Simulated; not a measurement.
# SnGe2O3 (P4/nmm) at 2 levels of theory

One geometry, relaxed with PBE; plane waves with PAW potentials, scalar-relativistic. No spin polarisation. Gaps are the least over mesh and band path; pressure is positive in compression.

```cif
data_structure
_symmetry_space_group_name_H-M 'P4/nmm:1'
_symmetry_Int_Tables_number 129
_cell_length_a 3.7111
_cell_length_b 3.7111
_cell_length_c 14.2225
_cell_angle_alpha 90.000
_cell_angle_beta 90.000
_cell_angle_gamma 90.000
_cell_volume 195.88
loop_
_atom_site_label
_atom_site_type_symbol
_atom_site_symmetry_multiplicity
_atom_site_Wyckoff_symbol
_atom_site_fract_x
_atom_site_fract_y
_atom_site_fract_z
_atom_site_occupancy
Sn1 Sn 2 c 0.50000 0.00000 0.24753 1
Ge1 Ge 2 c 0.50000 0.00000 0.90947 1
Ge2 Ge 2 c 0.50000 0.00000 0.57042 1
O1 O 4 f 0.00000 0.00000 0.83795 1
O2 O 2 b 0.00000 0.00000 0.50000 1
```

```tsv
level	cutoff (eV)	k mesh	gap (eV)	pressure (GPa)
PBE	420	8×8×2	1.12	0.0
```

What comes out on the same cell with LDA?

```json
{"level": "LDA", "cutoff (eV)": "420", "k mesh": "8×8×2", "gap (eV)": "1.13", "pressure (GPa)": "-6.9"}
```

The cell holds layers, chains or molecules and no dispersion correction was added, so their binding is poorly described.

It was reached by relaxing an invented guess, and it needn't be the stable form of this composition.

Wall times with 12 atoms in the input, where recorded: LDA single point, 2 min; PBE single point, 2 min; PBE cell relaxation, 2.3 min. They ran on one thread of Intel Xeon Platinum 8259CL (Skylake/Cascade Lake). This isn't a like-for-like benchmark. The hosts were shared, so the times are rough. The program was a development build.
